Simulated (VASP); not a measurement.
## GeSe2: relaxation of cell and atoms with PBE

Crystal: GeSe2.

```
Ge Se
1.0
    -2.86500    2.86500    4.85000
     2.86500   -2.86500    4.85000
     2.86500    2.86500   -4.85000
Ge Se
2 4
Direct
  0.75000 0.25000 0.50000
  0.00000 0.00000 0.00000
  0.37500 0.88500 0.01000
  0.87500 0.36500 0.99000
  0.11500 0.12500 0.49000
  0.63500 0.62500 0.51000
```

The cell was built by a generator and needn't be a form met in nature.

```
Program                : VASP 6.6.1
Task                   : relaxation of cell and atoms
Functional             : PBE
Potentials or basis    : VASP PAW PBE potentials, release 64 (Ge_d, Se)
Cutoff                 : 520 eV
k mesh                 : 4 × 4 × 4
Occupations            : gaussian, width 0.15 eV
Spin                   : no spin polarisation
Further INCAR settings : PREC = Normal; ALGO = Fast; EDIFF = 0.0001; IBRION = 2; EDIFFG = -0.08; NSW = 24; ISIF = 3
```

- Relaxed volume: 28.60 Å³/atom
- Relaxed cell: a = 6.465 Å, b = 6.465 Å, c = 6.465 Å, α = 125.79°, β = 125.79°, γ = 80.23°
- Space group after relaxing (to 0.05 Å): I-42d (No. 122)
- Energy gained by relaxing: 46.1 meV/atom
- Ionic steps: 9
- Pressure after relaxing: -0.1 GPa
- Largest force after relaxing: 0.026 eV/Å
- Band gap on the k mesh: 1.50 eV, indirect (least direct gap 1.60 eV)

Forces on the atoms (eV/Å):
```
Ge   0.000  0.000  0.000
Ge   0.000  0.000  0.000
Se   0.026  0.000  0.000
Se  -0.026  0.000  0.000
Se   0.000 -0.026  0.000
Se   0.000  0.026  0.000
```

Stress tensor (GPa, compression positive):
```
 0.01  0.00  0.00
 0.00  0.01  0.00
 0.00  0.00 -0.22
```

The path:
```csv
step,energy change (eV),largest force (eV/Å),pressure (GPa),volume (Å³)
1,0.0000,0.9584,6.10,159.24
2,-0.1184,0.7022,-3.51,183.68
3,-0.2768,0.0762,-0.34,172.39
4,-0.2763,0.0207,0.94,171.61
5,-0.2768,0.0569,-0.37,172.12
6,-0.2740,0.0318,1.76,170.64
7,-0.2768,0.0377,-0.82,171.82
8,-0.2761,0.0148,0.71,171.42
9,-0.2764,0.0255,-0.07,171.59
```

Final structure:
```yaml
crystal:
  lattice:
    - [-2.94554, 2.94554, 4.94433]
    - [2.94554, -2.94554, 4.94433]
    - [2.94554, 2.94554, -4.94433]
  atoms:
    - { symbol: Ge, position: [0.75000, 0.25000, 0.50000] }
    - { symbol: Ge, position: [0.00000, 0.00000, 0.00000] }
    - { symbol: Se, position: [0.37500, 0.88061, 0.00561] }
    - { symbol: Se, position: [0.87500, 0.36939, 0.99439] }
    - { symbol: Se, position: [0.11939, 0.12500, 0.49439] }
    - { symbol: Se, position: [0.63061, 0.62500, 0.50561] }
```

Levels at points of the mesh, in eV from the valence-band top:
| k point | band 24 | band 25 | band 26 | band 27 | band 28 | band 29 |
| --- | --- | --- | --- | --- | --- | --- |
| (0.00, 0.00, 0.00) | -0.30 | -0.30 | 0.00 | 1.60 | 2.32 | 2.61 |
| (0.50, 0.00, 0.00) | -0.96 | -0.63 | -0.29 | 2.21 | 2.29 | 3.70 |
| (0.50, 0.50, 0.00) | -0.85 | -0.24 | -0.24 | 1.75 | 1.75 | 3.82 |
| (0.50, 0.50, 0.50) | -1.82 | -0.45 | -0.45 | 1.50 | 1.50 | 2.85 |

It took 85 s on 2 MPI ranks on Intel(R) Xeon(R) Platinum 8488C (Sapphire Rapids), with other jobs on the host, peak memory 0.23 GiB a rank.

Caveat: the relaxation stopped at a loose force limit of 0.08 eV/Å, so its end isn't a converged minimum. A k mesh can miss the band edges.
